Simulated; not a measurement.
## LuTe from its elements: all-electron against pseudopotential results

```
Lu Te
1.0
     0.00000    3.02300    3.02300
     3.02300    0.00000    3.02300
     3.02300    3.02300    0.00000
Lu Te
1 1
Direct
  0.00000 0.00000 0.00000
  0.50000 0.50000 0.50000
```

The cell comes from a relaxation on PAW files under the same functional, begun from a database entry that needn't be the ground state.

All numbers are PBE results (scalar-relativistic) from the program, with a Γ-centred 12×12×12 k mesh, Fermi–Dirac smearing of 0.05 eV, no spin polarisation. Methods: LAPW: all electrons, basis error target 0.5 meV/atom; PAW: frozen-core files, cutoff 420 eV; crystal datasets: all electrons, by PAW datasets that the program makes for each cell.

The elements are taken as Lu hcp, Te trigonal Te, each relaxed on PAW files under the same functional and computed by the same method as the compound; zero-point and thermal terms are left out. PBE lacks dispersion, which leaves layered or molecular solids underbound, be they references or the compound itself.

Spin–orbit coupling is left out, which matters for the heavy atoms.

Problem. Give the formation energy by each method, with the residual pressure at this cell and the LAPW gap.

Solution. 

```
          method  ΔE(formation) (eV/atom)  P at this cell (GPa)  gap (eV)
            LAPW                   -1.043                  0.01      0.00
             PAW                   -1.043                  0.00         –
crystal datasets                   -1.043                  0.00         –
```

Problem. Give the LAPW value for one formula unit in kJ/mol.

Solution. -1.043 eV/atom × 2 atoms × 96.485 kJ/(mol·eV) = -201.3 kJ/mol, at zero temperature and without zero-point motion.

Run times: 3 timed runs behind this (inputs of 2 atoms) took 9.5 to 56 s of wall time each, on one thread of Arm Neoverse V1. Launch command: `dft run input.yaml --threads 1 --pin off --max-ram 2048MiB --backend cpu --events-out ev --progress --plain --runs-dir out`. The hosts were shared, and the program was a development build.
